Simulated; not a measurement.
All numbers below come from DFT PBE, scalar-relativistic, plane waves, PAW. All cells share a 420 eV cutoff and Γ-centred k meshes spaced at most about 0.3 Å⁻¹ (about 0.25 or finer for metals, 2π included). No spin polarisation.

All energies are static (0 K, no zero-point motion).

Compare these two cells of HfB5, each relaxed at this level.

1.

```xyz
6
Lattice="0.0000 2.9685 2.9685 2.9685 0.0000 2.9685 2.9685 2.9685 0.0000" Properties=species:S:1:pos:R:3 pbc="T T T"
Hf    0.0000    0.0000    0.0000
B     1.4843    1.4843    1.4843
B     3.6140    3.6140    3.6140
B     3.6140    2.3230    2.3230
B     2.3230    3.6140    2.3230
B     2.3230    2.3230    3.6140
```

2.

```xyz
6
Lattice="4.3307 0.0000 0.0000 -2.1653 3.7505 0.0000 0.0000 0.0000 2.9424" Properties=species:S:1:pos:R:3 pbc="T T T"
Hf    0.0000    0.0000    0.0000
B     0.0000    2.5003    0.0000
B     2.1653    1.2502    0.0000
B     2.1653    0.0000    1.4712
B     1.0827    1.8752    1.4712
B    -1.0827    1.8752    1.4712
```

Question: Which would you expect to be lower, and how large is the difference?

Answer: Cell 2 is lower, by 0.33 eV/atom. Cell 1 has space group F-43m (No. 216), 8.7 Å³/atom and no gap on its mesh; cell 2 has the CaCu5 type, space group P6/mmm (No. 191), 8.0 Å³/atom and no gap. Counting B atoms around Hf (those within 1.25 times the shortest such distance or 1.15 times the sum of covalent radii), cell 1 has Hf 16 and cell 2 has Hf 18. Cell 1 holds B–B units of three or more atoms (shortest 1.83 Å); cell 2 holds B–B bonds in all directions (shortest 1.93 Å). The denser one is the lower, and pressure would at first widen the difference. Even the lower one lies +0.47 eV/atom against the reference forms of the elements (uncorrected), so neither is stable at this level. In cell 1, Hf has 16 B at 2.50–2.57 Å; around B on a site of symmetry -43m lie 12 B at 2.44 Å and 4 Hf at 2.57 Å; B on a site of symmetry 3m is surrounded by 3 B at 1.83 Å, 6 B at 2.37–2.44 Å and 3 Hf at 2.50 Å. In cell 2, Hf has 18 B at 2.50–2.62 Å and 2 Hf at 2.94 Å; around B on a site of symmetry -6m2 lie 6 B at 1.93 Å, 3 B at 2.50 Å and 3 Hf at 2.50 Å; B on a site of symmetry mmm has 4 B at 1.93 Å, 4 B at 2.17 Å and 4 Hf at 2.62 Å. Both come from invented guesses. The lowest form computed isn't among them: it has space group P-6m2 (No. 187), 8.9 Å³/atom and lies 0.59 eV/atom below the best shown.

Spin–orbit coupling, which can matter for Hf, is left out. Cells relaxed within their symmetry can be saddle points. Some candidate types were left out of the draw beforehand, so a known form may be missing.
